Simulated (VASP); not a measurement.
# RbBr: convergence, band structure

RbBr, Fm-3m (no. 225), 2 atoms in the cell. R2SCAN, spin-orbit coupling; PAW potentials Rb_sv, Br (PBE set). VASP 6.6.1.

Wanted: band energies at the path's corners within 0.006 eV; gap on the path within 0.003 eV.

What the run is for: bands; Route: KPOINTS_OPT.

Band energies at the path's corners: the four highest filled and four next bands alone, counted from the valence top.

POSCAR:
```
RbBr
1.0
    0.0000000000      3.4270000000      3.4270000000
    3.4270000000      0.0000000000      3.4270000000
    3.4270000000      3.4270000000      0.0000000000
Rb Br
1 1
Direct
    0.0000000000      0.0000000000      0.0000000000
    0.5000000000      0.5000000000      0.5000000000
```

The series start from Plane-wave cutoff (eV): 250; k-point mesh: 5 × 5 × 5; k points a path segment: 12; Precision mode (PREC): Accurate; Bands in all (NBANDS): 40; Aspherical gradient terms in the spheres (LASPH): yes. Each series keeps the choices made before it, and each single choice may use up half of a tolerance.

## Plane-wave cutoff (eV)

| Plane-wave cutoff (eV) | Band energies at the path's corners, largest deviation (eV) | Gap on the path (eV) |
|---|---|---|
| 180 | 0.0097 | 4.8011 |
| 220 | 0.0078 | 4.8104 |
| 250 | 0.0048 | 4.8107 |
| 290 | 0.0009 | 4.8091 |
| 350 | 0.0007 | 4.8085 |
| 440 | 0.0002 | 4.8086 |
| 500 (reference) | 0.0000 | 4.8088 |

Chosen: 290, the loosest value from which every tighter one stays within half of the tolerance.

## k-point mesh

| k-point mesh | Band energies at the path's corners, largest deviation (eV) | Gap on the path (eV) |
|---|---|---|
| 2 × 2 × 2 | 0.0416 | 4.7794 |
| 3 × 3 × 3 | 0.0026 | 4.8073 |
| 4 × 4 × 4 | 0.0002 | 4.8090 |
| 5 × 5 × 5 | 0.0001 | 4.8091 |
| 6 × 6 × 6 | 0.0001 | 4.8092 |
| 7 × 7 × 7 | 0.0001 | 4.8091 |
| 9 × 9 × 9 (reference) | 0.0000 | 4.8092 |

Chosen: 4 × 4 × 4.

## k points a path segment

| k points a path segment | Band energies at the path's corners, largest deviation (eV) | Gap on the path (eV) |
|---|---|---|
| 5 | 0.0000 | 4.8090 |
| 8 | 0.0000 | 4.8090 |
| 12 | 0.0000 | 4.8090 |
| 20 | 0.0000 | 4.8090 |
| 32 (reference) | 0.0000 | 4.8090 |

Chosen: 5.

## Precision mode (PREC)

| Precision mode (PREC) | Band energies at the path's corners, largest deviation (eV) | Gap on the path (eV) |
|---|---|---|
| SingleN | crashed | crashed |
| Normal | 0.0004 | 4.8088 |
| Accurate (reference) | 0.0000 | 4.8090 |

Chosen: Normal.

## Bands in all (NBANDS)

| Bands in all (NBANDS) | Band energies at the path's corners, largest deviation (eV) | Gap on the path (eV) | Time (s) |
|---|---|---|---|
| 20 | 0.0113 | 4.8090 | 34 |
| 22 | 0.0001 | 4.8090 | 38 |
| 24 | 0.0001 | 4.8090 | 41 |
| 28 | 0.0001 | 4.8090 | 47 |
| 40 | 0.0001 | 4.8088 | 61 |
| 60 (reference) | 0.0000 | 4.8089 | 92 |

Chosen: 22.

## Aspherical gradient terms in the spheres (LASPH)

| Aspherical gradient terms in the spheres (LASPH) | Band energies at the path's corners, largest deviation (eV) | Gap on the path (eV) | Time (s) |
|---|---|---|---|
| yes | 0.0000 | 4.8090 | 38 |
| no | 0.0001 | 4.8090 | 36 |

Chosen: yes; no other choice that stays within half of the tolerance saves 30 % of the time.

A joint check of all choices isn't shown.

## The input

INCAR:
```
ALGO = Normal ; EDIFF = 1E-6
EFERMI = MIDGAP ; ENCUT = 290
GGA_COMPAT = F ; ISMEAR = 0
KPAR = 2 ; LASPH = T
LCHARG = F ; LMIXTAU = T
LORBIT = 11 ; LREAL = F
LSORBIT = T ; LWAVE = F
MAGMOM = 0 0 0 0 0 0 ; METAGGA = R2SCAN
NBANDS = 22 ; NELM = 200
PREC = Normal ; SIGMA = 0.03
```

KPOINTS:
```
Automatic mesh
0
Gamma
  4 4 4
  0 0 0
```

KPOINTS_OPT:
```
path GXWKGLUWLK,UX
5
line-mode
reciprocal
 0.0000000000  0.0000000000  0.0000000000  G
 0.5000000000  0.0000000000  0.5000000000  X

 0.5000000000  0.0000000000  0.5000000000  X
 0.5000000000  0.2500000000  0.7500000000  W

 0.5000000000  0.2500000000  0.7500000000  W
 0.3750000000  0.3750000000  0.7500000000  K

 0.3750000000  0.3750000000  0.7500000000  K
 0.0000000000  0.0000000000  0.0000000000  G

 0.0000000000  0.0000000000  0.0000000000  G
 0.5000000000  0.5000000000  0.5000000000  L

 0.5000000000  0.5000000000  0.5000000000  L
 0.6250000000  0.2500000000  0.6250000000  U

 0.6250000000  0.2500000000  0.6250000000  U
 0.5000000000  0.2500000000  0.7500000000  W

 0.5000000000  0.2500000000  0.7500000000  W
 0.5000000000  0.5000000000  0.5000000000  L

 0.5000000000  0.5000000000  0.5000000000  L
 0.3750000000  0.3750000000  0.7500000000  K

 0.6250000000  0.2500000000  0.6250000000  U
 0.5000000000  0.0000000000  0.5000000000  X
```

Commands:
```
cat potpaw_PBE.64/Rb_sv/POTCAR potpaw_PBE.64/Br/POTCAR > POTCAR
mpirun -np 2 vasp_ncl > vasp.out
```

Limits: r2SCAN gaps are mostly well below measured ones; 5 points a segment give these numbers, but are too few to draw the bands.

The chosen input took VASP 6.6.1 38 s on 2 cores (AMD EPYC 9R45 (Zen 5)), a shared host.

## An input that fails: tetrahedra on too few k points

VASP's message: IBZKPT: tetrahedron method fails for NKPT<4. NKPT = 1.

k mesh: 5 × 5 × 5 becomes 1 × 1 × 1.

Changes against the starting input:
```
- ISMEAR = 0
- NELM = 200
- KPAR = 2
+ ISMEAR = -5
+ NELM = 59
```
